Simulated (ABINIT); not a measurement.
# TiS (P-6m2) in ABINIT: reference runs

Reference runs on TiS: the cell as given.

All numbers are computed with ABINIT 10.8.3 (patched build); they aren't measurements. Logs are shortened: lines on timing, memory, paths and dates and some standing lists are left out, and cuts for length are marked. The log counts tension as positive stress, the text compression.

## Step 1: Starting point

The structure is hexagonal, space group P-6m2 (No. 187). Conventional cell: a = 3.609 Å, b = 3.609 Å, c = 3.522 Å, α = 90.00°, β = 90.00°, γ = 120.00°. Ti (site symmetry -6m2) is surrounded by 6 S at 2.73 Å. Around S (site symmetry -6m2) lie 6 Ti at 2.73 Å.

The cell comes from a database or a generator and needn't be the stable form of this composition.

## Step 2: Single point, PBE

File run.abi:

```
# Pseudopotentials
pp_dirpath "./"
pseudos "Ti.GGA_PBE-JTH.xml, S.GGA_PBE-JTH.xml"

# Structure
acell 3*1.0 Angstrom
rprim
     3.6086577700     0.0000000000     0.0000000000
    -1.8043288800     3.1251893000     0.0000000000
     0.0000000000     0.0000000000     3.5218711900
ntypat 2
znucl 22 16
natom 2
typat 1 2
xred
     0.0000000000     0.0000000000     0.0000000000
     0.6666666667     0.3333333333     0.5000000000

# Plane-wave basis
ecut 20.0
pawecutdg 40.0
pawxcdev 0

# k points
kptopt 1
ngkpt 9 9 8
nshiftk 1
shiftk 0.0 0.0 0.0

# Exchange and correlation
ixc 11

# Bands and occupations
nband 13
occopt 3
tsmear 0.05 eV

# SCF cycle
nstep 100
tolvrs 1.0e-9

# Output
iomode 3
prtwf 0
prteig 0
prtebands 0
prtden 1
prtvha 1
prtvclmb 1
prtpot 1
```

Potentials or basis: JTH PAW PBE v2.0.

Launch:

```bash
> abinit run.abi > log 2>&1
```

run.abo:

```text
.Version 10.8.3 of ABINIT
 Symmetries : space group P-6 m 2 (#187); Bravais hP (primitive hexag.)
================================================================================
 Values of the parameters that define the memory need of the present run
     intxc =       0    ionmov =       0      iscf =      17    lmnmax =      18
     lnmax =       6     mgfft =      30  mpssoang =       3    mqgrid =    3001
     natom =       2  nloc_mem =       2    nspden =       1   nspinor =       1
    nsppol =       1      nsym =      12    n1xccc =       1    ntypat =       2
    occopt =       3   xclevel =       2
       mpw =        1158          nfft =       27000          nkpt =          60
 PAW method is used; the additional fine FFT grid is defined by:
   mgfftf=        40    nfftf =     64000
================================================================================
================================================================================

--------------------------------------------------------------------------------
------------- Echo of variables that govern the present computation ------------
--------------------------------------------------------------------------------
 -outvars: echo values of preprocessed input variables --------
            acell      1.8897261259E+00  1.8897261259E+00  1.8897261259E+00 Bohr
              amu      4.78800000E+01  3.20660000E+01
             ecut      2.00000000E+01 Hartree
                       outvar_i_n : Printing only first  50 k-points.
              ixc          11
                       outvar_i_n : Printing only first  50 k-points.
         kptrlatt        9    0    0      0    9    0      0    0    8
          kptrlen      5.32429760E+01
            natom           2
            nband          13
            ngfft          30      30      30
          ngfftdg          40      40      40
             nkpt          60
            nstep         100
             nsym          12
           ntypat           2
                       prtocc : prtvol=0, do not print more k-points.
           occopt           3
        pawecutdg      4.00000000E+01 Hartree
         pawxcdev           0
        prtebands           0
           prteig           0
           prtpot           1
         prtvclmb           1
           prtvha           1
            prtwf           0
            rprim      3.6086577700E+00  0.0000000000E+00  0.0000000000E+00
                      -1.8043288800E+00  3.1251893000E+00  0.0000000000E+00
                       0.0000000000E+00  0.0000000000E+00  3.5218711900E+00
          spgroup         187
           tolvrs      1.00000000E-09
           tsmear      1.83746611E-03 Hartree
            typat      1  2
           useylm           1
                       outvars : Printing only first  50 k-points.
           xangst      0.0000000000E+00  0.0000000000E+00  0.0000000000E+00
                       1.8043288867E+00  1.0417297667E+00  1.7609355950E+00
            xcart      0.0000000000E+00  0.0000000000E+00  0.0000000000E+00
                       3.4096874369E+00  1.9685839562E+00  3.3276859999E+00
             xred      0.0000000000E+00  0.0000000000E+00  0.0000000000E+00
                       6.6666666667E-01  3.3333333333E-01  5.0000000000E-01
            znucl       22.00000   16.00000

================================================================================

 chkinp: Checking input parameters for consistency.

================================================================================
== DATASET  1 ==================================================================

--- !DatasetInfo
iteration_state: {dtset: 1, }
dimensions: {natom: 2, nkpt: 60, mband: 13, nsppol: 1, nspinor: 1, nspden: 1, mpw: 1158, }
cutoff_energies: {ecut:  20.0, pawecutdg:  40.0, }
electrons: {nelect:   1.80000000E+01, charge:   0.00000000E+00, occopt:   3.00000000E+00, tsmear:   1.83746611E-03, }
meta: {optdriver: 0, ionmov: 0, optcell: 0, iscf: 17, paral_kgb: 0, }
...

 Exchange-correlation functional for the present dataset will be:
  GGA: Perdew-Burke-Ernzerhof functional - ixc=11
  J.P.Perdew, K.Burke, M.Ernzerhof, PRL 77, 3865 (1996)

 Real(R)+Recip(G) space primitive vectors, cartesian coordinates (Bohr,Bohr^-1):
 R(1)=  6.8193749  0.0000000  0.0000000  G(1)=  0.1466410  0.0846632  0.0000000
 R(2)= -3.4096874  5.9057519  0.0000000  G(2)=  0.0000000  0.1693265  0.0000000
 R(3)=  0.0000000  0.0000000  6.6553720  G(3)=  0.0000000  0.0000000  0.1502546
 Unit cell volume ucvol=  2.6803536E+02 bohr^3
 Angles (23,13,12)=  9.00000000E+01  9.00000000E+01  1.20000000E+02 degrees

 Coarse grid specifications (used for wave-functions):

 getcut: wavevector=  0.0000  0.0000  0.0000  ngfft=  30  30  30
         ecut(hartree)=     20.000   => boxcut(ratio)=   2.18685

 Fine grid specifications (used for densities):

 getcut: wavevector=  0.0000  0.0000  0.0000  ngfft=  40  40  40
         ecut(hartree)=     40.000   => boxcut(ratio)=   2.06025

--- Pseudopotential description ------------------------------------------------
- pspini: atom type   1  psp file is ./Ti.GGA_PBE-JTH.xml
 Pseudopotential format is: paw10
 basis_size (lnmax)=  6 (lmn_size= 18), orbitals=   0   0   1   1   2   2
 Spheres core radius: rc_sph= 2.30802695
 Shapefunction is BESSEL type: shapef(r,l)=aa(1,l)*jl(q(1,l)*r)+aa(2,l)*jl(q(2,l)*r)
 Radius for shape functions =  2.01037111
 Compensation charge density is not taken into account in XC energy/potential

- pspini: atom type   2  psp file is ./S.GGA_PBE-JTH.xml
 Pseudopotential format is: paw10
 basis_size (lnmax)=  4 (lmn_size=  8), orbitals=   0   0   1   1
 Spheres core radius: rc_sph= 1.90380259
 Shapefunction is SIN type: shapef(r)=[sin(pi*r/rshp)/(pi*r/rshp)]**2
 Radius for shape functions =  1.40128485
 Compensation charge density is not taken into account in XC energy/potential

   5.17146472E+02                                ecore*ucvol(ha*bohr**3)
--------------------------------------------------------------------------------

================================================================================

--- !BeginCycle
iteration_state: {dtset: 1, }
solver: {iscf: 17, nstep: 100, nline: 4, wfoptalg: 10, }
tolerances: {tolvrs: 1.00E-09, }
...

     iter   Etot(hartree)      deltaE(h)  residm     nres2
 ETOT  1  -67.400242266655    -6.740E+01 6.905E+00 4.787E+00
 ETOT  2  -69.076536838206    -1.676E+00 1.151E-01 6.615E+00
 ETOT  3  -69.051973188182     2.456E-02 2.215E-01 7.775E-01
 ETOT  4  -69.051358081315     6.151E-04 2.823E-02 5.868E-02
 ETOT  5  -69.051700425657    -3.423E-04 7.591E-03 3.869E-03
 ETOT  6  -69.051712000465    -1.157E-05 3.081E-03 7.490E-04
 ETOT  7  -69.051710995205     1.005E-06 1.271E-03 1.984E-04
 ETOT  8  -69.051710668023     3.272E-07 5.063E-04 1.541E-05
 ETOT  9  -69.051710711314    -4.329E-08 1.960E-04 6.659E-06
 ETOT 10  -69.051710697344     1.397E-08 1.957E-04 2.364E-07
 ETOT 11  -69.051710698742    -1.398E-09 4.919E-05 8.575E-09
 ETOT 12  -69.051710698793    -5.143E-11 1.332E-04 2.622E-10

 At SCF step   12       nres2   =  2.62E-10 < tolvrs=  1.00E-09 =>converged.

 Cartesian components of stress tensor (hartree/bohr^3)
  sigma(1 1)=  6.78492223E-04  sigma(3 2)=  0.00000000E+00
  sigma(2 2)=  6.78492235E-04  sigma(3 1)=  0.00000000E+00
  sigma(3 3)=  8.22900260E-04  sigma(2 1)= -1.26020885E-11

--- !ResultsGS
iteration_state: {dtset: 1, }
comment   : Summary of ground state results
lattice_vectors:
- [  6.8193749,   0.0000000,   0.0000000, ]
- [ -3.4096874,   5.9057519,   0.0000000, ]
- [  0.0000000,   0.0000000,   6.6553720, ]
lattice_lengths: [   6.81937,    6.81937,    6.65537, ]
lattice_angles: [ 90.000,  90.000, 120.000, ] # degrees, (23, 13, 12)
lattice_volume:   2.6803536E+02
convergence: {deltae: -5.143E-11, res2:  2.622E-10, residm:  1.332E-04, diffor: null, }
etotal    :  -6.90517107E+01
entropy   :   0.00000000E+00
fermie    :   2.45812909E-01
cartesian_stress_tensor: # hartree/bohr^3
- [  6.78492223E-04,  -1.26020885E-11,   0.00000000E+00, ]
- [ -1.26020885E-11,   6.78492235E-04,   0.00000000E+00, ]
- [  0.00000000E+00,   0.00000000E+00,   8.22900260E-04, ]
pressure_GPa:  -2.1378E+01
xred      :
- [  0.0000E+00,   0.0000E+00,   0.0000E+00, Ti]
- [  6.6667E-01,   3.3333E-01,   5.0000E-01,  S]
cartesian_forces: # hartree/bohr
- [  0.00000000E+00,   5.83598154E-27,  -0.00000000E+00, ]
- [  0.00000000E+00,  -5.83598154E-27,  -0.00000000E+00, ]
force_length_stats: {min:   5.83598154E-27, max:   5.83598154E-27, mean:   5.83598154E-27, }
...

 Integrated electronic density in atomic spheres:
 ------------------------------------------------
 Atom  Sphere_radius  Integrated_density
    1        2.30803          9.93231843
    2        1.90380          3.52533938

================================================================================

 ----iterations are completed or convergence reached----

 Mean square residual over all n,k,spin=   23.622E-08; max=  13.320E-05
 reduced coordinates (array xred) for    2 atoms
       0.000000000000      0.000000000000      0.000000000000
       0.666666666667      0.333333333333      0.500000000000
 rms dE/dt=  2.5366E-26; max dE/dt=  4.3082E-26; dE/dt below (all hartree)
    1       0.000000000000     -0.000000000000      0.000000000000
    2       0.000000000000      0.000000000000      0.000000000000

 cartesian coordinates (angstrom) at end:
    1      0.00000000000000     0.00000000000000     0.00000000000000
    2      1.80432888666667     1.04172976666667     1.76093559500000

 cartesian forces (hartree/bohr) at end:
    1      0.00000000000000     0.00000000000000    -0.00000000000000
    2      0.00000000000000    -0.00000000000000    -0.00000000000000
 frms,max,avg= 3.3694055E-27 5.8359815E-27   0.000E+00  0.000E+00  0.000E+00 h/b

 cartesian forces (eV/Angstrom) at end:
    1      0.00000000000000     0.00000000000000    -0.00000000000000
    2      0.00000000000000    -0.00000000000000    -0.00000000000000
 frms,max,avg= 1.7326180E-25 3.0009824E-25   0.000E+00  0.000E+00  0.000E+00 e/A
 length scales=  1.889726125908  1.889726125908  1.889726125908 bohr
              =  1.000000000000  1.000000000000  1.000000000000 angstroms
 Fermi (or HOMO) energy (hartree) =   0.24581   Average Vxc (hartree)=  -0.37563
 Eigenvalues (hartree) for nkpt=  60  k points:
 kpt#   1, nband= 13, wtk=  0.00154, kpt=  0.0000  0.0000  0.0000 (reduced coord)
  -1.88013   -1.00888   -1.00375   -1.00375   -0.27912    0.14301    0.14301    0.14857
   0.19392    0.27511    0.27511    0.30278    0.30352
      occupation numbers for kpt#   1
   2.00000    2.00000    2.00000    2.00000    2.00000    2.00000    2.00000    2.00000
   2.00000    0.00000    0.00000    0.00000    0.00000
 prteigrs : prtvol=0 or 1, do not print more k-points.

--- !EnergyTerms
iteration_state     : {dtset: 1, }
comment             : Components of total free energy in Hartree
kinetic             :  1.19951737438283E+01
hartree             :  1.54247290514442E+01
xc                  : -6.83475722618081E+00
Ewald energy        : -4.78383407337720E+01
psp_core            :  1.92939642880530E+00
local_psp           : -4.55524625663368E+01
PAW spherical_terms :  1.82474095745900E+00
internal            : -6.90515203447527E+01
'-kT*entropy'       : -1.88777830334248E-04
total_energy        : -6.90517091225830E+01
total_energy_eV     : -1.87899272787974E+03
...

--- !EnergyTermsDC
iteration_state     : {dtset: 1, }
comment             : '"Double-counting" decomposition of free energy'
band_energy         : -9.27869685962707E+00
Ewald energy        : -4.78383407337720E+01
psp_core            :  1.92939642880530E+00
xc_dc               : -1.49812810860689E+01
PAW spherical_terms :  1.11740032970002E+00
internal            : -6.90515219209626E+01
'-kT*entropy'       : -1.88777830334248E-04
total_energy_dc     : -6.90517106987930E+01
total_energy_dc_eV  : -1.87899277077059E+03
...

--- !EnergyTermsWithPAWCore
iteration_state     : {dtset: 1, }
comment             : 'Components of total free energy, including PAW core contributions'
Total energy        : -1.25308440173387E+03
Total energy DC     : -1.25308440331008E+03
Total energy (eV)   : -3.40981636543943E+04
Total energy DC (eV): -3.40981636972852E+04
...

 Cartesian components of stress tensor (hartree/bohr^3)
  sigma(1 1)=  6.78492223E-04  sigma(3 2)=  0.00000000E+00
  sigma(2 2)=  6.78492235E-04  sigma(3 1)=  0.00000000E+00
  sigma(3 3)=  8.22900260E-04  sigma(2 1)= -1.26020885E-11

-Cartesian components of stress tensor (GPa)         [Pressure= -2.1378E+01 GPa]
- sigma(1 1)=  1.99619304E+01  sigma(3 2)=  0.00000000E+00
- sigma(2 2)=  1.99619307E+01  sigma(3 1)=  0.00000000E+00
- sigma(3 3)=  2.42105615E+01  sigma(2 1)= -3.70766245E-07

== END DATASET(S) ==============================================================
================================================================================

 -outvars: echo values of variables after computation  --------
            acell      1.8897261259E+00  1.8897261259E+00  1.8897261259E+00 Bohr
           etotal     -6.9051710699E+01
            fcart      0.0000000000E+00  5.8359815351E-27 -0.0000000000E+00
                       0.0000000000E+00 -5.8359815351E-27 -0.0000000000E+00
            rprim      3.6086577700E+00  0.0000000000E+00  0.0000000000E+00
                      -1.8043288800E+00  3.1251893000E+00  0.0000000000E+00
                       0.0000000000E+00  0.0000000000E+00  3.5218711900E+00
           strten      6.7849222307E-04  6.7849223509E-04  8.2290025970E-04
                       0.0000000000E+00  0.0000000000E+00 -1.2602088517E-11
           xangst      0.0000000000E+00  0.0000000000E+00  0.0000000000E+00
                       1.8043288867E+00  1.0417297667E+00  1.7609355950E+00
             xred      0.0000000000E+00  0.0000000000E+00  0.0000000000E+00
                       6.6666666667E-01  3.3333333333E-01  5.0000000000E-01
 Calculation completed.
```

Run time: 27 s. Hardware: 1 thread of Arm Neoverse V2, shared host; peak memory 0.13 GiB.

What came out:

```yaml
Free_energy: -1878.9928 eV
Pressure: -21.4 GPa
Band_gap_on_the_k_mesh: none (metal or under the smearing width)
Valence_electrons_inside_the_program's_atomic_spheres: Ti 9.93; S 3.53
```

Stress tensor (GPa, compression positive):
```
-19.96   0.00   0.00
  0.00 -19.96   0.00
  0.00   0.00 -24.21
```

Caveat: so large a pressure means that the cell lies far from this level's equilibrium, or that cutoff or potentials fall short.
